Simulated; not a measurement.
# Relaxing Li₂Bi

These are results of DFT PBE, scalar-relativistic, plane waves, PAW, not measurements. Cutoff 420 eV, Γ-centred k mesh, Gaussian smearing, no spin polarisation in the final step.

Li₂Bi was placed on the sites of a reported VNi2 cell (Immm, No. 71), with Bi in place of V, Li in place of Ni, at a guessed volume.

```
Li Bi
1.0
    -1.50178    2.08277    4.48421
     1.50178   -2.08277    4.48421
     1.50178    2.08277   -4.48421
Li Bi
2 1
Direct
  0.33400 0.33400 0.00000
  0.66600 0.66600 0.00000
  0.00000 0.00000 0.00000
```

Cell and atoms relax at zero pressure; the relaxation can't lower the symmetry of the start. After a coarse first stage the cell is made exact in the group found at 0.06 Å.

The zero of energy is the elements' standard structures at the same level; no fitted shifts are applied.

(1) Describe the relaxed structure.

(2) What are its volume, energy, density and gap?

## Answers

(1) It keeps Immm (No. 71). Conventional cell: a = 3.410 Å, b = 4.316 Å, c = 8.632 Å. Li has 1 Li at 2.81 Å, 1 Bi at 2.91 Å, 4 Bi at 3.09 Å, 4 Li at 3.14 Å and 2 Li at 3.41 Å; around Bi lie 2 Li at 2.91 Å, 8 Li at 3.09 Å and 2 Bi at 3.41 Å.

```cif
data_structure
_symmetry_space_group_name_H-M 'Immm'
_symmetry_Int_Tables_number 71
_cell_length_a 3.4102
_cell_length_b 4.3161
_cell_length_c 8.6322
_cell_angle_alpha 90.000
_cell_angle_beta 90.000
_cell_angle_gamma 90.000
_cell_volume 127.06
loop_
_atom_site_label
_atom_site_type_symbol
_atom_site_symmetry_multiplicity
_atom_site_Wyckoff_symbol
_atom_site_fract_x
_atom_site_fract_y
_atom_site_fract_z
_atom_site_occupancy
Li1 Li 4 i 0.50000 0.50000 0.83725 1
Bi1 Bi 2 a 0.00000 0.00000 0.00000 1
```

(2) The volume per atom is 21.18 Å³ and the density is 5.83 g/cm³. The energy over the elements is -0.49 eV/atom and the gap on the 18×18×18 mesh is 0 eV (a metal).

The final run used a 18×18×18 mesh on its 3-atom cell and 0.10 eV smearing. For metals, differences of a few meV/atom aren't resolved. Spin–orbit coupling is left out. Symmetry constrained the relaxation, so the result can be a saddle point.

Cost: 3 runs of about 1.9 core-minutes in all, on Intel Xeon 6975P-C (Granite Rapids) (shared hosts).